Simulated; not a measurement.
Computed with DFT PBE, scalar-relativistic, plane waves, PAW. All cells share a 420 eV cutoff and Γ-centred k meshes spaced about 0.3 Å⁻¹ or finer (0.25 for metals, 2π included). No spin polarisation.

Relaxed structures of Li₂Y₂Sn, with energies over the first row. Coordination counts all near atoms (those within 1.25 times the shortest distance at each site; a plus sign parts nearer from farther groups; a slash parts the counts of unlike sites).

| # | form | sites | V (Å³/atom) | coordination | ΔE (meV/atom) |
| --- | --- | --- | --- | --- | --- |
| 1 | Cmmm | Li 4i; Y 4j; Sn 2a | 24.4 | Li 2+7, Y 13, Sn 12 | 0 |
| 2 | P3m1 | Li 1a, 1b; Y 1b, 1c; Sn 1a | 25.3 | Li 11, Y 8/3+6, Sn 11 | 46 |
| 3 | P4/mmm | Li 2e; Y 2h; Sn 1a | 25.3 | Li 4, Y 12+1, Sn 8+4 | 85 |
| 4 | P-6m2 | Li 1f, 1e; Y 2h; Sn 1b | 27.5 | Li 6+2/3+6, Y 9+1, Sn 3+6 | 112 |

A further structure, relaxed alike:

```cif
data_structure
_symmetry_space_group_name_H-M 'P4/mbm'
_symmetry_Int_Tables_number 127
_cell_length_a 7.0415
_cell_length_b 7.0415
_cell_length_c 4.7241
_cell_angle_alpha 90.000
_cell_angle_beta 90.000
_cell_angle_gamma 90.000
_cell_volume 234.24
loop_
_atom_site_label
_atom_site_type_symbol
_atom_site_symmetry_multiplicity
_atom_site_Wyckoff_symbol
_atom_site_fract_x
_atom_site_fract_y
_atom_site_fract_z
_atom_site_occupancy
Li1 Li 4 g 0.12831 0.62831 0.00000 1
Y1 Y 4 h 0.68384 0.18384 0.50000 1
Sn1 Sn 2 a 0.00000 0.00000 0.00000 1
```

Question: Place it among the others.

Answer: It is the lowest, 55 meV/atom below row 1, with space group P4/mbm (No. 127) and 23.4 Å³/atom. Counting all near atoms, this cell has Li 5, Y 15, Sn 4 and row 1 has Li 2+7, Y 13, Sn 12. Around Li lie 1 Li at 2.56 Å, 2 Sn at 2.77 Å, 2 Y at 3.01 Å and 4 Y at 3.25 Å; Y has 2 Li at 3.01 Å, 4 Li at 3.25 Å, 4 Sn at 3.49 Å and 5 Y at 3.64–3.66 Å; Sn is surrounded by 4 Li at 2.77 Å and 8 Y at 3.49 Å.

For metals, differences of a few meV/atom aren't resolved. With atoms moved at random, row 1 and the further cell came back. Row 2, row 3 and row 4 had no clear such test and can be saddle points. Some types were kept out of the candidates beforehand, so the set may lack a known form.

Wall times, where recorded: PBE cell relaxation (5 runs, 5 to 10 atoms), 24 to 86 s each on one thread; PBE phonon run, 5 min on 3 threads. They ran on Intel Xeon 6975P-C (Granite Rapids). Launch command of the longest: `dft run input.yaml --threads 3 --pin off --max-ram 7680MiB --backend cpu --events-out ev --progress --plain --runs-dir out`. This isn't a like-for-like benchmark. The hosts were shared, so the times are rough. The program was a development build.
